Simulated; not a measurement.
# Al9 slab: relaxing the atoms and single point, part 2 of 2

Aim: for Al9 slab, 3 runs in a chain (relaxing the atoms and single point).

DFT PBE, scalar-relativistic, plane waves, PAW, and further levels as typed in the inputs.

## 3. Single point: LDA

It takes the final geometry of step 2.

File input.yaml:

```yaml
crystal:
  lattice:
    - [2.8637824638, 0.0, 0.0]
    - [-1.4318912319, 2.4801083646, 0.0]
    - [0.0, 0.0, 61.212297441]
  atoms:
    - { symbol: Al, position: [0.0, 0.0, 0.1473704337] }
    - { symbol: Al, position: [0.3333333333, 0.6666666667, 0.1857617015] }
    - { symbol: Al, position: [0.6666666667, 0.3333333333, 0.2235944428] }
    - { symbol: Al, position: [0.0, 0.0, 0.2617473059] }
    - { symbol: Al, position: [0.3333333333, 0.6666666667, 0.2998265892] }
    - { symbol: Al, position: [0.6666666667, 0.3333333333, 0.3379058726] }
    - { symbol: Al, position: [0.0, 0.0, 0.3760587357] }
    - { symbol: Al, position: [0.3333333333, 0.6666666667, 0.4138914769] }
    - { symbol: Al, position: [0.6666666667, 0.3333333333, 0.4522827448] }
  periodic: [true, true, false]
scf:
  occupations: { method: gaussian, width: 0.05 }
  n_extra_bands: 30
output:
  eigenvalues: true
kpoints:
  mp_grid: { grid: [18, 18, 1] }
hamiltonian:
  xc: lda
```

Command:

```bash
$ dft run input.yaml --threads 8 --pin off --max-ram 20480MiB --backend cpu --events-out ev --progress --plain --runs-dir out
```

The program printed:

```text
Warning: RAYON_NUM_THREADS=8 ignored (pool sized by the plan → 8); use --threads N
scf.n_extra_bands = 30 over 14 filled bands (N_el = 27.0): the run solves 44 bands
Engine: dft, x86_64-unknown-linux-gnu
Pseudopotentials: kind: paw
Pseudopotential: Al, paw, valence charge 3, recommended cutoff 420 eV (normal), Al.paw
Functional definition: SPW92
  exchange = slater_x
  correlation = pw_c
Crystal: 9 atoms, lattice volume = 434.760 Å³
Basis set: ecut = 420 eV, 8521 PW (Γ)
Bands: 44, of which v1, the nominal top of the filled ones, is band 14 counted from 1 (13 counted from 0)
Symmetry: 12 space group operations
Space group: P-3m1 (ITA 164), of the structure as read, at distance tolerance 7.6e-5 Å
k-points: 37 of 324
Non-local potential: Al, projectors of the file, l = 0: 2, l = 1: 2, l = 2: 1
PAW form: soft (Blöchl's): semilocal exchange-correlation on the pseudo side does not see the compensation charge
PAW frozen core: Al, regenerated for the run's functional, and the local potential with it (the file was generated under x = pbe(κ = 0.804, μ = 0.2195149727645171), c = pbe(β = 0.06672455060314922))
PAW one-centre angular grid: Al, 110 points (default); XC on 64 Gauss nodes
Initial density: superposition of atomic densities (neutral atoms: chi_scale 0, normalization atom), corrected by the library's trained network
Initial wavefunctions: pseudopotential atomic-orbital guess
Functional: x = slater, c = lda
SCF iter   1: F=—  HF=-4614.972152 eV  |F-HF|=—  |Δ(HF+E_count)|=         —  Δρ=2.10e-3  dr2=8.07e-2  ethr=1.77e-3  ⟨swp⟩=12.4  Hψ=14403  notcnv=0  defer=565
preconditioner: auto → LDOS  [metal: Δε(μ)=0.029 eV  Ē_g=10.281 eV  σ=0.050 eV  W_gap=0.32  n_scr=32 (ndim 8)  ℏωp=9.3 eV  f_vac=0.611  D(μ)=3.37/eV (n_scr^D=22)  β→1.0]
SCF iter   2: F=—  HF=-4614.963975 eV  |F-HF|=—  |Δ(HF+E_count)|=   8.18e-3  Δρ=5.38e-4  dr2=2.13e-2  ethr=2.99e-4  ⟨swp⟩=2.5  Hψ=2305  notcnv=0  defer=838
SCF iter   3: F=—  HF=-4614.963579 eV  |F-HF|=—  |Δ(HF+E_count)|=   3.96e-4  Δρ=2.66e-4  dr2=5.35e-3  ethr=7.88e-5  ⟨swp⟩=2.8  Hψ=1238  notcnv=0  defer=850
SCF iter   4: F=—  HF=-4614.963335 eV  |F-HF|=—  |Δ(HF+E_count)|=   2.44e-4  Δρ=9.45e-5  dr2=7.54e-4  ethr=1.98e-5  ⟨swp⟩=1.8  Hψ=991  notcnv=0  defer=850
SCF iter   5: F=—  HF=-4614.963330 eV  |F-HF|=—  |Δ(HF+E_count)|=   5.58e-6  Δρ=1.31e-5  dr2=1.67e-5  ethr=2.79e-6  ⟨swp⟩=2.5  Hψ=1154  notcnv=0  defer=850
SCF iter   6: F=—  HF=-4614.963366 eV  |F-HF|=—  |Δ(HF+E_count)|=   3.63e-5  Δρ=5.25e-6  dr2=6.18e-7  ethr=6.17e-8  ⟨swp⟩=2.8  Hψ=1743  notcnv=0  defer=848
SCF iter   7: F=-4614.963366 eV  HF=-4614.963366 eV  |F-HF|=8.76e-8  |Δ(HF+E_count)|=   2.94e-7  Δρ=1.11e-6  dr2=9.74e-8  ethr=3.70e-10  ⟨swp⟩=35.0  Hψ=20018  notcnv=0
the search or the solves at the SCF's close seem to have found levels that the self-consistency loop had missed (the run counts 1). By its estimate they hold under 1e-12 electrons; where the run keeps them, the occupations were computed again with them
SCF 1 converged in 7 iterations: F = -4614.963366 eV  dr2 = 9.74e-8
SCF converged after 7 iterations
Free energy (F): -4614.963366 eV
Harris-Foulkes:  -4614.963366 eV  (|F-HF|=8.76e-8)
Internal energy: -4614.959004 eV  (E = F + TS)
E sigma→0 (E₀):  -4614.961185 eV
Entropy (-TS):   -0.004362 eV (-0.485 meV/atom)
Fermi energy:    -4.238710 eV
--- Per-component energies (eV) ---
  E_band       = -229.380070
  E_kinetic    = 201.307807
  E_local      = -77159.621495  (includes V_loc(G=0)·N_el)
  E_nonlocal   = 98.926256
  E_hartree    = 38462.979147
  E_xc         = -351.437854
  E_vxc        = -260.331778  (∫ρ·V_xc dr)
  E_paw        = -3988.895144  (= ΣΔE_a)
  E_vpaw       = -35.556962  (= ΣTr[D̂ρ^β])
  E_aug_tail   = -0.000036  (compensation charges beyond the density's cutoff)
  E_ewald      = 38121.280867
  E_core_change = 0.501449  (= ΣΔE_core)
  E_smearing   = -0.004362  (= −TS)
  E_closure    = 0.000000  (closes the sum)
  Σ components = -4614.963366   (vs F -4614.963366, Δ=0.00e0)
--- Band table (eV; the first three rows and the last of 37) ---
  k-point 0: bands = ["-15.2047", "-14.9748", "-14.5840", "-14.0400", "-13.3750", "-12.5843", "-11.6366", "-10.5545", "-9.3344", "-8.1312", "-6.6979", "-5.2282", "-3.7394", "-2.3061", "-1.0823 (-1.0826°)", "-0.2898 (-0.3022°)", "0.2111", "0.6256", "1.0791", "1.7338", "2.4081", "3.0832", "3.8942", "4.7303", "5.5489", "6.3947", "6.4191", "6.4191", "6.4248", "6.4248", "6.6001", "6.6001", "6.6155", "6.6155", "6.8920", "6.8920", "6.9580", "6.9580", "7.2911", "7.3698", "7.3698", "7.3910", "7.3910", "7.8789"]
  k-point 1: bands = ["-15.1307", "-14.9009", "-14.5102", "-13.9665", "-13.3018", "-12.5114", "-11.5641", "-10.4823", "-9.2620", "-8.0621", "-6.6284", "-5.1595", "-3.6717", "-2.2391", "-1.0143 (-1.0146°)", "-0.2191 (-0.2312°)", "0.2824", "0.6971", "1.1488", "1.7993", "2.4743", "3.1450", "3.9442", "4.7742", "4.7968", "4.9911", "5.3281", "5.3567", "5.5475", "5.5633", "5.8256", "5.8759", "6.2298", "6.3329", "6.5189", "6.7290", "6.8758", "6.8764", "6.9317", "7.2196", "7.3622", "7.4562", "7.4773", "7.6565"]
  k-point 2: bands = ["-14.9088", "-14.6793", "-14.2892", "-13.7461", "-13.0823", "-12.2930", "-11.3469", "-10.2662", "-9.0454", "-7.8550", "-6.4206", "-4.9544", "-3.4703", "-2.0412", "-0.8146 (-0.8148°)", "-0.0105 (-0.0215°)", "0.4924", "0.9070", "1.3505", "1.9739", "2.6339", "2.8080", "3.0326", "3.1897", "3.5075", "3.7051", "4.2419", "4.3020", "4.4145", "4.6074", "4.9396", "4.9926", "5.0286", "5.4040", "5.7198", "5.8312", "5.9637", "6.0839", "6.2478", "6.3728", "6.5670", "6.6211", "6.7855", "7.2434"]
  k-point 36: bands = ["-7.4359", "-7.4323", "-7.4323", "-7.2284", "-7.2204", "-7.2204", "-6.8890", "-6.8890", "-6.7870", "-6.4206", "-6.3191", "-6.3191", "-5.9006", "-5.7326", "-5.7326", "-5.4446", "-4.8426", "-4.8426", "-3.6951", "-3.6951", "-3.4868", "-2.7778", "-2.7778", "-2.6283", "-1.5813", "-1.5813", "-1.4786", "-0.6140", "-0.6140", "-0.5706", "0.8453", "0.8453", "0.8666", "2.1998", "2.1998", "2.2011", "3.8784", "3.8784", "4.7357", "5.4955", "5.6866", "5.6866", "6.7411", "6.9026"]
  ° read free of the cell's end (the report's vacuum.weakly_bound_levels)
```

It took 9.4 s on 8 threads of Intel Xeon Platinum 8488C (Sapphire Rapids), shared host; peak memory 1.4 GiB.

## 4. Single point: PBE

It takes the final geometry of step 2.

input.yaml, as its differences from that of step 3:

```diff
@@ -24,2 +24,2 @@
 hamiltonian:
-  xc: lda
+  xc: pbe
```

Command:

```bash
$ dft run input.yaml --threads 8 --pin off --max-ram 20480MiB --backend cpu --events-out ev --progress --plain --runs-dir out
```

The program printed:

```text
Warning: RAYON_NUM_THREADS=8 ignored (pool sized by the plan → 8); use --threads N
scf.n_extra_bands = 30 over 14 filled bands (N_el = 27.0): the run solves 44 bands
[... 8 set-up lines as earlier in the session ...]
Crystal: 9 atoms, lattice volume = 434.760 Å³
Basis set: ecut = 420 eV, 8521 PW (Γ)
Bands: 44, of which v1, the nominal top of the filled ones, is band 14 counted from 1 (13 counted from 0)
[... 2 set-up lines as earlier in the session ...]
k-points: 37 of 324
[... 6 set-up lines as earlier in the session ...]
SCF iter   1: F=—  HF=-4836.807715 eV  |F-HF|=—  |Δ(HF+E_count)|=         —  Δρ=7.75e-4  dr2=3.37e-2  ethr=1.77e-3  ⟨swp⟩=12.5  Hψ=14545  notcnv=0  defer=567
preconditioner: auto → LDOS  [metal: Δε(μ)=0.022 eV  Ē_g=10.305 eV  σ=0.050 eV  W_gap=0.24  n_scr=32 (ndim 8)  ℏωp=9.3 eV  f_vac=0.611  D(μ)=3.45/eV (n_scr^D=22)  β→1.0]
SCF iter   2: F=—  HF=-4836.806983 eV  |F-HF|=—  |Δ(HF+E_count)|=   7.32e-4  Δρ=3.11e-4  dr2=5.29e-3  ethr=1.25e-4  ⟨swp⟩=2.6  Hψ=2400  notcnv=0  defer=788
SCF iter   3: F=—  HF=-4836.806764 eV  |F-HF|=—  |Δ(HF+E_count)|=   2.19e-4  Δρ=1.13e-4  dr2=8.68e-4  ethr=1.96e-5  ⟨swp⟩=2.8  Hψ=1309  notcnv=0  defer=788
SCF iter   4: F=—  HF=-4836.806755 eV  |F-HF|=—  |Δ(HF+E_count)|=   9.39e-6  Δρ=2.85e-5  dr2=3.91e-5  ethr=3.22e-6  ⟨swp⟩=2.0  Hψ=1108  notcnv=0  defer=788
SCF iter   5: F=—  HF=-4836.806797 eV  |F-HF|=—  |Δ(HF+E_count)|=   4.27e-5  Δρ=6.61e-6  dr2=8.81e-7  ethr=1.45e-7  ⟨swp⟩=2.6  Hψ=1562  notcnv=0  defer=788
SCF iter   6: F=-4836.806798 eV  HF=-4836.806798 eV  |F-HF|=4.62e-8  |Δ(HF+E_count)|=   1.83e-7  Δρ=1.87e-6  dr2=1.62e-8  ethr=3.70e-10  ⟨swp⟩=36.1  Hψ=20385  notcnv=0
the search or the solves at the SCF's close seem to have found levels that the self-consistency loop had missed (the run counts 1). By its estimate they hold under 1e-12 electrons; where the run keeps them, the occupations were computed again with them
SCF 1 converged in 6 iterations: F = -4836.806798 eV  dr2 = 1.62e-8
SCF converged after 6 iterations
Free energy (F): -4836.806798 eV
Harris-Foulkes:  -4836.806798 eV  (|F-HF|=4.62e-8)
Internal energy: -4836.802344 eV  (E = F + TS)
E sigma→0 (E₀):  -4836.804571 eV
Entropy (-TS):   -0.004453 eV (-0.495 meV/atom)
Fermi energy:    -4.070281 eV
--- Per-component energies (eV) ---
  E_band       = -225.271105
  E_kinetic    = 200.653736
  E_local      = -77152.902643  (includes V_loc(G=0)·N_el)
  E_nonlocal   = 93.243399
  E_hartree    = 38461.956760
  E_xc         = -355.205157
  E_vxc        = -257.395018  (∫ρ·V_xc dr)
  E_paw        = -4205.829286  (= ΣΔE_a)
  E_vpaw       = -32.787300  (= ΣTr[D̂ρ^β])
  E_aug_tail   = -0.000020  (compensation charges beyond the density's cutoff)
  E_ewald      = 38121.280867
  E_smearing   = -0.004453  (= −TS)
  E_closure    = -0.000000  (closes the sum)
  Σ components = -4836.806798   (vs F -4836.806798, Δ=0.00e0)
--- Band table (eV; the first three rows and the last of 37) ---
  k-point 0: bands = ["-15.0678", "-14.8379", "-14.4454", "-13.9005", "-13.2334", "-12.4408", "-11.4906", "-10.4040", "-9.1694", "-8.0023", "-6.5436", "-5.0616", "-3.5588", "-2.1144", "-0.9206 (-0.9212°)", "-0.2320 (-0.2507°)", "0.2363", "0.6864", "1.1277", "1.7979", "2.4968", "3.1599", "3.9737", "4.8329", "5.6516", "6.4933", "6.6877", "6.6877", "6.6928", "6.6928", "6.8728", "6.8728", "6.8836", "6.8836", "7.1958", "7.1958", "7.2068", "7.2068", "7.4228", "7.6400", "7.6400", "7.6473", "7.6473", "8.1431"]
  k-point 1: bands = ["-14.9936", "-14.7638", "-14.3715", "-13.8268", "-13.1600", "-12.3678", "-11.4179", "-10.3318", "-9.0970", "-7.9330", "-6.4740", "-4.9929", "-3.4911", "-2.0475", "-0.8521 (-0.8527°)", "-0.1605 (-0.1788°)", "0.3074", "0.7579", "1.1976", "1.8631", "2.5631", "3.2219", "4.0242", "4.8795", "5.0380", "5.2350", "5.5654", "5.6142", "5.6893", "5.8064", "6.0574", "6.1386", "6.4167", "6.6000", "6.6904", "6.9842", "7.1196", "7.1516", "7.1688", "7.4561", "7.5236", "7.7088", "7.7627", "7.9106"]
  k-point 2: bands = ["-14.7713", "-14.5418", "-14.1501", "-13.6060", "-12.9401", "-12.1489", "-11.2003", "-10.1153", "-8.8801", "-7.7251", "-6.2657", "-4.7876", "-3.2899", "-1.8499", "-0.6507 (-0.6512°)", "0.0512 (0.0343°)", "0.5168", "0.9678", "1.4005", "2.0375", "2.7280", "3.0289", "3.2455", "3.3171", "3.6858", "3.8814", "4.3693", "4.5140", "4.6642", "4.8584", "5.1448", "5.1945", "5.2200", "5.6629", "5.8902", "5.9898", "6.2288", "6.3074", "6.4672", "6.5785", "6.7042", "6.8935", "7.0146", "7.4432"]
  k-point 36: bands = ["-7.2844", "-7.2808", "-7.2808", "-7.0786", "-7.0715", "-7.0715", "-6.7479", "-6.7479", "-6.6081", "-6.2687", "-6.1533", "-6.1533", "-5.7508", "-5.5733", "-5.5733", "-5.2991", "-4.6878", "-4.6878", "-3.4875", "-3.4875", "-3.2894", "-2.5795", "-2.5795", "-2.4330", "-1.3677", "-1.3677", "-1.2616", "-0.4495", "-0.4495", "-0.4046", "1.0527", "1.0527", "1.0731", "2.4230", "2.4230", "2.4236", "4.0857", "4.0857", "4.9558", "5.7348", "5.9142", "5.9142", "6.9642", "7.1022"]
  ° read free of the cell's end (the report's vacuum.weakly_bound_levels)
```

Wall time 8.7 s (8 threads of Intel Xeon Platinum 8488C (Sapphire Rapids), shared host); peak memory 1.5 GiB.

## 5. Results

This closing draws on all 2 parts.

```
step  level  energy above the lowest (eV)  gap on the mesh (eV)   time
   2    PBE                         0.000                  0.00   19 s
   3    LDA                           n/a                  0.00  9.4 s
   4    PBE                         0.000                  0.00  8.7 s
```

Energies compare only among runs of one formula, size, charge, level and basis; each such set counts from its lowest member.

What this shows: The rows set the runs side by side; convergence of the settings was not tested in this session.
